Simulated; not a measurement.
**Mixing energy, order and entropy in SiGe13Pb2**

Method: DFT PBE, scalar-relativistic, plane waves, PAW.

Plane waves to 420 eV, a k mesh through Γ of 5×5×5 on the computed 16-atom cell and Gaussian smearing (0.10 eV); no spin polarisation.

Cells of 16 atoms on a diamond lattice, 13 Ge, 1 Si, 2 Pb, each occupation relaxed without symmetry on a coarser mesh and computed once more. α is the first-shell Warren–Cowley parameter of unlike pairs (negative: unlike neighbours in excess, 0: random), given as its mean and root mean square over the pairs, since a mean near 0 can hide order that cancels. ΔH counts from the elements in their standard crystals. 1 further cell, whose relaxation didn't end, left large forces or left the lattice, is left out.

```json
{"cell": "1", "mean α": "-0.33", "rms α": "0.58", "ΔH (meV/atom)": "123", "V (Å³/atom)": "26.02", "rms shift from sites (Å)": "0.10"}
{"cell": "2", "mean α": "-0.85", "rms α": "1.75", "ΔH (meV/atom)": "120", "V (Å³/atom)": "26.00", "rms shift from sites (Å)": "0.10"}
```

Problem. Weigh the mixing energy against the ideal entropy.

Solution. Ideal mixing gives S = −k_B Σ x ln x = 0.602 k_B per atom (5.0 J/(mol K)), worth 52 meV/atom at 1000 K. The cell nearest to random, 1, has ΔH = 123 meV/atom (still ordered, with a root mean square α of 0.58). Against the pure elements it breaks even at T = ΔH/S = 2370 K; above that the solution beats the pure elements, but parting into two partly mixed solutions pays up to a higher temperature (2ΔH/k_B, 1.4 times as high, for a regular binary solution at equal shares), and compounds may beat both. ΔH includes the cost of putting the elements on this lattice where they prefer another, and what the coarser relaxation leaves, which can only raise it; vibrational entropy is left out. An error of 8 meV/atom in ΔH, as mesh and relaxation can leave, moves such a temperature by 150 K.

The final mesh leaves forces up to 0.16 eV/Å and stresses up to 0.4 GPa.

Spin–orbit coupling is left out, which can shift energies with elements as heavy as these.

Cost: 5 runs of about 40 core-minutes in all (earlier runs that led there not counted), on Arm Neoverse V2 (shared hosts).